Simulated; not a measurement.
## LaZn: pressure against volume per atom

All results are calculated. Plane-wave density functional theory, PAW datasets, Gaussian smearing 0.05 eV: one cell with all forces under 0.002 eV/angstrom; stress (xx yy zz yz xz xy) and pressure positive in compression; spin moments; energy counted from the lowest of this functional's runs near zero pressure.

Cell of the first row (space group Pm-3m, No. 221):
```
CELL_PARAMETERS angstrom
3.75000 0.00000 0.00000
0.00000 3.75000 0.00000
0.00000 0.00000 3.75000
ATOMIC_POSITIONS crystal
La 0.00000 0.00000 0.00000
Zn 0.50000 0.50000 0.50000
```

Settings of every row: functional RPBE; exact exchange fraction 0; fraction rule fixed; exchange screening 0 Å⁻¹; dispersion none; spin treatment none; moment partition spheres; spin axis none; wave cutoff 420 eV; k mesh 8x8x8; SCF start atoms; lower state search light; symmetry use detected.

Atom first moment, atom hubbard u: 0 on all atoms.

Limits: no spin-orbit coupling, which matters for these elements.

| row | volume per atom (Å³) | pressure (GPa) | energy above zero pressure cell (meV per atom) |
| --- | --- | --- | --- |
| 1 | 26.367 | 2.45 | 10.51 |
| 2 | 26.69 | 1.84 | 6.17 |
| 3 | 26.798 | 1.64 | 4.98 |
| 4 | 27.246 | 0.86 | 1.47 |
| 5 | 27.802 | ? | ? |
| 6 | 28.358 | -0.84 | 1.47 |
| 7 | 28.914 | -1.57 | 5.63 |

Question: what pressure should row 5 give?

Worked fit of pressure. Take u = (V_r/V)^(2/3) − 1 with V_r = 27.022 Å³ an atom, which is twice the finite (Eulerian) strain; such expansions in the strain, on which the Birch-Murnaghan equation of state is built, carry the rest volume and the bulk modulus. The shown rows have u = 0.01649, 0.00828, 0.00556, -0.00549, -0.03166, -0.04411. Least squares give pressure = 1.243 + 70.69 × u + 156.6 × u² GPa; a straight line predicts inner rows, each left out in turn, worse (root mean square 0.052 against 0.0018 GPa). All shown rows lie on it to the printed digit. The pressure vanishes at u = -0.0183, or V = 27.78 Å³ an atom, and there the bulk modulus at fixed shape and fractions is B = −V dP/dV = (2/3)(1 + u) dP/du = 42.5 GPa. The withheld row has u = -0.01879, so the fit gives 1.243 + 70.69 × (-0.01879) + 156.6 × (-0.01879)² = -0.03 GPa.

The calculation gave -0.03 GPa. The fit meets it to the printed digit.

The other values of row 5: energy above zero pressure cell 0 meV per atom.

Cost: 7 timed runs behind this (RPBE single point; inputs of 2 atoms) took 0.6 to 0.64 s of wall time each (median 0.61 s), on 4 threads of Arm Neoverse V2. Launch command: `dft run input.yaml --threads 4 --pin off --max-ram 6144MiB --backend cpu --events-out ev --progress --plain --runs-dir out`. The hosts were shared, and the program was a development build.
